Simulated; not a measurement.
## CdHBrO, a known structure type with other elements, at an estimated volume

```
Cd O Br H
1.0
     3.80236    0.00000    0.00000
    -1.90118    3.29294    0.00000
     0.00000    0.00000   10.61450
Cd O Br H
2 2 2 2
Cartesian
  -0.0002 2.1954 0.0840
  1.9010 1.0975 5.3912
  0.0000 0.0000 0.9468
  0.0000 0.0000 6.2541
  -0.0002 2.1954 3.6440
  1.9010 1.0975 8.9512
  0.0000 0.0000 1.9106
  0.0000 0.0000 7.2179
```

Single point with PBE, no spin polarisation. Cutoff 420 eV, PAW datasets, 8×8×3 Γ-centred k mesh, cold filling (width 0.0781 eV).

Stress: The pressure is 1.6 GPa (compression positive), so with the atoms held at these fractions the cell would first expand; the forces are large, so a full relaxation may end otherwise. The principal stresses 0.6, 0.6, 3.7 GPa differ, so its shape would change too.
Band edges: Within 0.7 eV of the edges, the states project mainly on Br p (69 %) and O p (25 %) below the gap and on Cd s (56 %) above it.
Electronic structure: The gap is 1.93 eV, direct at the points sampled. A semilocal functional usually gives too small a gap.
Charges: Bader charges in e: Cd +1.16, H +0.56, Br -0.55, O -1.17. In the mean Cd gives up most and O takes most.
Forces: The largest is on O3 (and as large on other atoms): 0.94 eV/Å, components (0.00, 0.00, -0.94). It makes 180° with the line to a nearest neighbour, H7 at 0.96 Å, pointing away from it.

Origin: a known structure type with other elements, at an estimated volume, so it need not be a known compound.

Time and hardware: the run behind this (8 atoms in its input) took 1.7 min of wall time on one thread (processor not recorded). The program was a development build.
